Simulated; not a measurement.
Computed with DFT PBE, scalar-relativistic, plane waves, PAW. All cells share a 420 eV cutoff and Γ-centred k meshes spaced about 0.3 Å⁻¹ or finer (0.25 for metals, 2π included). No spin polarisation.

These are static total energies at zero pressure.

Compare these two cells of Mg5ZrN2, each relaxed at this level.

A. Space group P-3m1 (No. 164), trigonal, a = 3.213 Å, c = 15.369 Å. Mg on a site of symmetry 3m is surrounded by 3 N at 2.21 Å, 3 Zr at 3.12 Å and 9 Mg at 3.21 Å; Mg on a second site of symmetry 3m is surrounded by 12 Mg at 3.15–3.21 Å; Mg on a site of symmetry -3m has 12 Mg at 3.15–3.21 Å; Zr is surrounded by 6 N at 2.27 Å, 6 Mg at 3.12 Å and 6 Zr at 3.21 Å; N has 3 Mg at 2.21 Å and 3 Zr at 2.27 Å.

B. Space group P-6m2 (No. 187), hexagonal, a = 3.193 Å, c = 15.538 Å. Around Mg on a site of symmetry 3m lie 3 N at 2.16 Å, 3 Zr at 3.11 Å and 9 Mg at 3.19–3.27 Å; Mg on a second site of symmetry 3m is surrounded by 12 Mg at 3.16–3.27 Å; Mg on a site of symmetry -6m2 is surrounded by 12 Mg at 3.16–3.19 Å; Zr is surrounded by 6 N at 2.30 Å, 6 Mg at 3.11 Å and 6 Zr at 3.19 Å; around N lie 3 Mg at 2.16 Å and 3 Zr at 2.30 Å.

Question: Which is lower in energy, and by how much?

Answer: A is lower, by 47 meV/atom. A has space group P-3m1 (No. 164), 17.2 Å³/atom and no gap on its mesh; B has space group P-6m2 (No. 187), 17.2 Å³/atom and no gap. Counting Mg or Zr atoms around N (for each partner element, those within 1.25 times its shortest distance or 1.15 times the sum of covalent radii, where it is the nearest in units of that sum or under 1.3; a plus sign parts groups by distance over the sum of covalent radii), A has N 3+3 and B has N 6. Both come from trial cells of a structure search.

A magnetic state wasn't ruled out in cells without spin, among them P-6m2. Trial moments fell under 0.15 μB along the way in P-3m1; another start might hold them. With atoms moved at random, A and B came back.

Wall-clock times with 8 atoms in the input, where recorded: PBE single point (2 runs), 16 to 17 s each; PBE cell relaxation (2 runs), 62 s to 2.2 min each. They ran on one thread of Arm Neoverse V2. Launch command: `dft run input.yaml --threads 1 --pin off --max-ram 2560MiB --backend cpu --events-out ev --progress --plain --runs-dir out`. This isn't a like-for-like benchmark. The hosts were shared, and the program was a development build.
